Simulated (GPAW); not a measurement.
# TaP (P6/mmm) in GPAW: convergence with smearing width (eV)

Aim: find how far smearing width (eV) must go before the results for TaP settle, at PBE. This setting moves, with any that are tied to it; all else stays.

All numbers are computed with GPAW 26.7.0; they aren't measurements. Logs are shortened: lines on timing, memory, paths and dates and some standing lists are left out, and cuts for length are marked. The log counts tension as positive stress, the text compression.

## Step 1: The structure

The structure is hexagonal, space group P6/mmm (No. 191). The conventional cell has a = 2.919 Å, b = 2.919 Å, c = 4.951 Å, α = 90.00°, β = 90.00°, γ = 120.00°. Ta (site symmetry 6/mmm) has 2 P at 2.48 Å as nearest neighbours. P (site symmetry 6/mmm) is surrounded by 2 Ta at 2.48 Å.

The cell was built by a generator and needn't be a form met in nature.

## Step 2: With smearing width (eV) 0.5

File run.py:

```python
from ase.dft.bandgap import bandgap
from ase.io import read, write
from ase.units import GPa
from gpaw import GPAW, PW

atoms = read('POSCAR')

calc = GPAW(mode=PW(600),
            xc='PBE',
            kpts={'size': (8, 8, 4), 'gamma': True},
            occupations={'name': 'methfessel-paxton', 'order': 0, 'width': 0.5},
            nbands=19,
            convergence={'density': 1e-05, 'energy': 1e-05},
            maxiter=100,
            txt='gpaw.txt')
atoms.calc = calc
energy = atoms.get_potential_energy()
forces = atoms.get_forces()
stress = atoms.get_stress()
calc.write('gs.gpw')
write('result.traj', atoms)
print(f'Energy: {energy:.6f} eV')
print('Forces (eV/A):')
print(forces.round(4))
print('Stress (GPa):', (stress / GPa).round(3))
print('Fermi level:', round(calc.get_fermi_level(), 4), 'eV')
print(f'Gap: {bandgap(calc)[0]:.4f} eV, direct: {bandgap(calc, direct=True)[0]:.4f} eV')
```

File POSCAR:

```
TaP
1.0
    2.9187007162      0.0000000000      0.0000000000
   -1.4593503581      2.5276689663      0.0000000000
    0.0000000000      0.0000000000      4.9506700000
Ta P
1 1
Direct
    0.0000000000      0.0000000000      0.5000000000
    0.0000000000      0.0000000000      0.0000000000
```

Potentials or basis: GPAW PAW data sets (gpaw-data 1.2.1), pw.

Started as:

```bash
> OMP_NUM_THREADS=1 python run.py
```

Run time: 15 s. Hardware: 1 thread of Arm Neoverse V1, shared host; peak memory 0.15 GiB.

What came out:

```
Free energy            : -14.2017 eV
Pressure               : 0.8 GPa
Band gap on the k mesh : none (metal or under the smearing width)
```

## Step 3: With smearing width (eV) 0.3

Changes to run.py since step 2:

```diff
@@ -10,3 +10,3 @@
             kpts={'size': (8, 8, 4), 'gamma': True},
-            occupations={'name': 'methfessel-paxton', 'order': 0, 'width': 0.5},
+            occupations={'name': 'methfessel-paxton', 'order': 0, 'width': 0.3},
             nbands=19,
```

POSCAR is that of step 2.

Potentials or basis: GPAW PAW data sets (gpaw-data 1.2.1), pw.

Started as:

```bash
> OMP_NUM_THREADS=1 python run.py
```

It took 15 s on 1 thread of Arm Neoverse V1, shared host; peak memory 0.15 GiB.

What came out:

```yaml
Free_energy: -14.1304 eV
Pressure: 0.5 GPa
Band_gap_on_the_k_mesh: none (metal or under the smearing width)
```

## Step 4: With smearing width (eV) 0.2

Changes to run.py since step 3:

```diff
@@ -10,3 +10,3 @@
             kpts={'size': (8, 8, 4), 'gamma': True},
-            occupations={'name': 'methfessel-paxton', 'order': 0, 'width': 0.3},
+            occupations={'name': 'methfessel-paxton', 'order': 0, 'width': 0.2},
             nbands=19,
```

POSCAR is that of step 3.

Started as:

```bash
> OMP_NUM_THREADS=1 python run.py
```

Wall time 15 s (1 thread of Arm Neoverse V1, shared host); peak memory 0.15 GiB.

It converged, with:

```yaml
Free_energy: -14.1099 eV
Pressure: 0.5 GPa
Band_gap_on_the_k_mesh: none (metal or under the smearing width)
```

## Step 5: With smearing width (eV) 0.15

Changes to run.py since step 4:

```diff
@@ -10,3 +10,3 @@
             kpts={'size': (8, 8, 4), 'gamma': True},
-            occupations={'name': 'methfessel-paxton', 'order': 0, 'width': 0.2},
+            occupations={'name': 'methfessel-paxton', 'order': 0, 'width': 0.15},
             nbands=19,
```

POSCAR is that of step 4.

Started as:

```bash
> OMP_NUM_THREADS=1 python run.py
```

Wall time 16 s (1 thread of Arm Neoverse V1, shared host); peak memory 0.15 GiB.

The run converged. Its results:

```
Free energy            : -14.1032 eV
Pressure               : 0.5 GPa
Band gap on the k mesh : none (metal or under the smearing width)
```

## Step 6: With smearing width (eV) 0.1

Changes to run.py since step 5:

```diff
@@ -10,3 +10,3 @@
             kpts={'size': (8, 8, 4), 'gamma': True},
-            occupations={'name': 'methfessel-paxton', 'order': 0, 'width': 0.15},
+            occupations={'name': 'methfessel-paxton', 'order': 0, 'width': 0.1},
             nbands=19,
```

POSCAR is that of step 5.

Potentials or basis: GPAW PAW data sets (gpaw-data 1.2.1), pw.

Started as:

```bash
> OMP_NUM_THREADS=1 python run.py
```

Wall time 15 s (1 thread of Arm Neoverse V1, shared host); peak memory 0.15 GiB.

Results (log left out):

* Free energy: -14.0986 eV
* Pressure: 0.5 GPa
* Band gap on the k mesh: none (metal or under the smearing width)

## Step 7: With smearing width (eV) 0.05

Changes to run.py since step 6:

```diff
@@ -10,3 +10,3 @@
             kpts={'size': (8, 8, 4), 'gamma': True},
-            occupations={'name': 'methfessel-paxton', 'order': 0, 'width': 0.1},
+            occupations={'name': 'methfessel-paxton', 'order': 0, 'width': 0.05},
             nbands=19,
```

POSCAR is that of step 6.

Started as:

```bash
> OMP_NUM_THREADS=1 python run.py
```

Run time: 16 s. Hardware: 1 thread of Arm Neoverse V1, shared host; peak memory 0.15 GiB.

Results (log left out):

| Item | Value |
| --- | --- |
| Free energy | -14.0961 eV |
| Pressure | 0.4 GPa |
| Band gap on the k mesh | none (metal or under the smearing width) |

## Step 8: With smearing width (eV) 0.025

Changes to run.py since step 7:

```diff
@@ -10,3 +10,3 @@
             kpts={'size': (8, 8, 4), 'gamma': True},
-            occupations={'name': 'methfessel-paxton', 'order': 0, 'width': 0.05},
+            occupations={'name': 'methfessel-paxton', 'order': 0, 'width': 0.025},
             nbands=19,
```

POSCAR is that of step 7.

Started as:

```bash
> OMP_NUM_THREADS=1 python run.py
```

Wall time 16 s (1 thread of Arm Neoverse V1, shared host); peak memory 0.15 GiB.

Results (log left out):

```yaml
Free_energy: -14.0957 eV
Pressure: 0.4 GPa
Band_gap_on_the_k_mesh: none (metal or under the smearing width)
```

## Step 9: With smearing width (eV) 0.01

Changes to run.py since step 8:

```diff
@@ -10,3 +10,3 @@
             kpts={'size': (8, 8, 4), 'gamma': True},
-            occupations={'name': 'methfessel-paxton', 'order': 0, 'width': 0.025},
+            occupations={'name': 'methfessel-paxton', 'order': 0, 'width': 0.01},
             nbands=19,
```

POSCAR is that of step 8.

Potentials or basis: GPAW PAW data sets (gpaw-data 1.2.1), pw.

Started as:

```bash
> OMP_NUM_THREADS=1 python run.py
```

gpaw.txt:

```text
__  _  _
 | _ |_)|_||  |
 |__||  | ||/\| - 26.7.0

Input parameters:
  mode=PW(ecut=600.0),
  convergence={'density': 1e-05, 'energy': 1e-05},
  kpts=MonkhorstPack(size=(8, 8, 4), gamma=True),
  maxiter=100,
  nbands=19,
  occupations=Occupations(name='methfessel-paxton', order=0, width=0.01),
  xc=XC(name='PBE')

Diagonalizing LCAO Hamiltonian
Converting LCAO to pw mode

       Ta

       P

Atoms  # Å, Bohr magnetons
|   | symbol |        x |        y |        z |    initial magnetic moments |
|---|--------|----------|----------|----------|-----------------------------|
| 0 |     Ta | 0.000000 | 0.000000 | 2.475335 | ( 0.0000,  0.0000,  0.0000) |
| 1 |      P | 0.000000 | 0.000000 | 0.000000 | ( 0.0000,  0.0000,  0.0000) |

Unit cell  # Å
| periodic |         x |        y |        z |  lengths |     angles |
|----------|-----------|----------|----------|----------|------------|
|      yes |  2.918701 | 0.000000 | 0.000000 | 2.918701 |  90.000000 |
|      yes | -1.459350 | 2.527669 | 0.000000 | 2.918701 |  90.000000 |
|      yes |  0.000000 | 0.000000 | 4.950670 | 4.950670 | 120.000000 |

Number of symmetries: 24
Symmetry operations  # r_c * U_cc + t_c -> r_c
|    | kind |            matrix            |
|----|------|------------------------------|
|  0 |  σ   |  1, 1, 0,  0,-1, 0,  0, 0, 1 |
|  1 |  C2  |  1, 1, 0,  0,-1, 0,  0, 0,-1 |
|  2 |  C6  |  1, 1, 0, -1, 0, 0,  0, 0, 1 |
|  3 |  S6  |  1, 1, 0, -1, 0, 0,  0, 0,-1 |
|  4 |  E   |  1, 0, 0,  0, 1, 0,  0, 0, 1 |
|  5 |  σ   |  1, 0, 0,  0, 1, 0,  0, 0,-1 |
|  6 |  σ   |  1, 0, 0, -1,-1, 0,  0, 0, 1 |
|  7 |  C2  |  1, 0, 0, -1,-1, 0,  0, 0,-1 |
|  8 |  σ   |  0, 1, 0,  1, 0, 0,  0, 0, 1 |
|  9 |  C2  |  0, 1, 0,  1, 0, 0,  0, 0,-1 |
| 10 |  C3  |  0, 1, 0, -1,-1, 0,  0, 0, 1 |
| 11 |  S3  |  0, 1, 0, -1,-1, 0,  0, 0,-1 |
| 12 |  C6  |  0,-1, 0,  1, 1, 0,  0, 0, 1 |
| 13 |  S6  |  0,-1, 0,  1, 1, 0,  0, 0,-1 |
| 14 |  σ   |  0,-1, 0, -1, 0, 0,  0, 0, 1 |
| 15 |  C2  |  0,-1, 0, -1, 0, 0,  0, 0,-1 |
| 16 |  σ   | -1, 0, 0,  1, 1, 0,  0, 0, 1 |
| 17 |  C2  | -1, 0, 0,  1, 1, 0,  0, 0,-1 |
| 18 |  C2  | -1, 0, 0,  0,-1, 0,  0, 0, 1 |
[... 123 lines left out ...]
    width: 0.0100  # eV
    order: 0

poisson solver:
  ecut: 4800.0  # eV

xc functional:
  name: PBE with 2 nearest neighbor stencil

convergence criteria:
- Maximum integral of absolute [dens]ity change: 1e-05 electrons / valence electron
- Maximum [total energy] change in last 3 cyles: 1e-05 eV / valence electron
- Maximum integral of absolute [eigenst]ate change: 4e-08 eV^2 / valence electron
maximum number of iterations: 100

SCF iterations
|iter     | |      energy | eigst |  dens |
|---------|-|-------------|-------|-------|
|iter:   1| |  -14.325091 | +0.04 |       |
|iter:   2| |  -14.282353 | -2.45 | -1.17 |
|iter:   3| |  -14.147101 | -1.94 | -1.20 |
|iter:   4| |  -14.099378 | -2.68 | -1.58 |
|iter:   5| |  -14.095908 | -3.67 | -1.96 |
|iter:   6| |  -14.095462 | -4.33 | -2.32 |
|iter:   7| |  -14.095482 | -5.76 | -3.12 |
|iter:   8| |  -14.095483c| -7.12 | -3.86 |
|iter:   9| |  -14.095483c| -7.99c| -4.52 |
|iter:  10| |  -14.095483c| -8.78c| -5.29c|

Converged in 10 steps
Energy contributions relative to reference atoms: (reference = -433475.355060)

Energy contributions:
  Kinetic:          10.519471
  Coulomb:         -10.812624
  Zero:             -0.267661
  External:          0.000000
  Xc:              -13.534627
  Entropy:          -0.000083
  Spinorbit:         0.000000
  ----------------------------
  Free energy:     -14.095524
  Extrapolated:    -14.095483

dipole moment: (-9.203576, -15.941062, -13.443215)  # |e|*Ang

Fermi level: 9.414
Eigenvalues  # (at kpt = [0.000, 0.000, 0.000])
| band index |      eig [eV] | occ [0-2] |
|------------|---------------|-----------|
|          0 |       -58.185 |     2.000 |
|          1 |       -25.101 |     2.000 |
|          2 |       -24.374 |     2.000 |
|          3 |       -24.374 |     2.000 |
|          4 |        -3.763 |     2.000 |
|          5 |         4.312 |     2.000 |
|          6 |         5.325 |     2.000 |
|          7 |        10.263 |     0.000 |
|          8 |        10.263 |     0.000 |
|          9 |        10.923 |     0.000 |
|         10 |        12.902 |     0.000 |
|         11 |        12.902 |     0.000 |
|         12 |        13.860 |     0.000 |
|         13 |        13.860 |     0.000 |
|         14 |        19.008 |     0.000 |
|        ... |               |           |
|         18 |        22.479 |     0.000 |

No gap
No difference between direct/indirect transitions

Forces  # eV/Ang
|       x |        y |       z |
|---------|----------|---------|
| 0.00000 | -0.00000 | 0.00000 |  # Ta   0
| 0.00000 |  0.00000 | 0.00000 |  # P    1

Stress tensor  # eV/Ang^3
|         x |         y |        z |
|-----------|-----------|----------|
| -0.009313 |  0.000000 | 0.000000 |
|  0.000000 | -0.009313 | 0.000000 |
|  0.000000 |  0.000000 | 0.010983 |

# Writing to gs.gpw (mode='')
```

It took 16 s on 1 thread of Arm Neoverse V1, shared host; peak memory 0.15 GiB.

What came out:

```
Free energy            : -14.0955 eV
Pressure               : 0.4 GPa
Band gap on the k mesh : none (metal or under the smearing width)
```

## Step 10: The series at a glance

| smearing width (eV) | energy less the tightest run, at zero smearing (meV/atom) | pressure (GPa) | SCF cycles | CPU time (s) | peak memory (GiB) |
| --- | --- | --- | --- | --- | --- |
| 0.5 | 4.10 | 0.76 | 10 | 15 | 0.15 |
| 0.3 | 1.65 | 0.53 | 10 | 15 | 0.15 |
| 0.2 | 0.59 | 0.54 | 10 | 15 | 0.15 |
| 0.15 | 0.32 | 0.55 | 10 | 16 | 0.15 |
| 0.1 | 0.28 | 0.52 | 10 | 15 | 0.15 |
| 0.05 | 0.04 | 0.44 | 10 | 16 | 0.15 |
| 0.025 | -0.03 | 0.41 | 10 | 16 | 0.15 |
| 0.01 | 0.00 | 0.41 | 10 | 16 | 0.15 |

Against the tightest run, the energy stays within 1 meV/atom from 0.2 on; the pressure stays within 0.1 GPa from 0.05 on. Narrower smearing needs a denser k mesh, so at a fixed mesh the narrowest width isn't the most accurate. The tightest run that finished is the yardstick and may itself not be fully converged.
